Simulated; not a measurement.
Method: DFT PBE, scalar-relativistic, plane waves, PAW. Settings: cutoff 420 eV, Γ-centred meshes spaced at most about 0.3 Å⁻¹, and about 0.25 Å⁻¹ or finer for metals (2π included), Gaussian smearing. Spin is collinear.

Each guess is relaxed in cell and atoms at zero pressure, on a coarse mesh first where it starts far from rest and then on a converged one. The steps can't lower the symmetry of the start, but it can rise. Energies are static (0 K, no zero-point motion).

Two unrelaxed guesses for BaO3:

A.

```
Ba O
1.0
     4.31909    0.00000    0.00000
     0.00000    4.31909    0.00000
     0.00000    0.00000    3.52395
Ba O
1 3
Direct
  0.50000 0.50000 0.50000
  0.00000 0.50000 0.00000
  0.50000 0.00000 0.00000
  0.00000 0.00000 0.50000
```

B.

```
Ba O
1.0
     2.90257    0.00000    0.00000
    -1.45129    2.51370    0.00000
     0.00000    0.00000    9.16495
Ba O
1 3
Direct
  0.66667 0.33333 0.50000
  0.66667 0.33333 0.00000
  0.33333 0.66667 0.76054
  0.33333 0.66667 0.23946
```

Question: Which guess leads to the lower structure, and by how much?

Answer: A ends lower, by 211 meV/atom. A: P4/mmm at 16.4 Å³/atom → Pm-3m at 16.0 Å³/atom; B: P-6m2 at 16.7 Å³/atom → P-6m2 at 18.6 Å³/atom. Counting O atoms around Ba (those within 1.25 times the shortest such distance or 1.15 times the sum of covalent radii), the end of A has Ba 12 and the end of B has Ba 8. End of A. Conventional cell: a = 4.002 Å. Ba is surrounded by 12 O at 2.83 Å; O has 4 Ba at 2.83 Å and 8 O at 2.83 Å. End of B. Conventional cell: a = 4.061 Å, c = 5.210 Å. Around Ba lie 8 O at 2.61–2.75 Å; O on a site of symmetry -6m2 has 2 Ba at 2.61 Å and 6 O at 2.62 Å; around O on a site of symmetry 3m lie 1 O at 2.32 Å, 3 O at 2.62 Å, 3 Ba at 2.75 Å and 1 O at 2.89 Å.

Ends held by symmetry can be saddle points. Neither end is the lowest form computed: that has space group Cmmm (No. 65) and lies 0.56 eV/atom below the better end. The magnetic state reached may not be the lowest. Some types were kept out of the candidates beforehand, so the set may lack a known form.
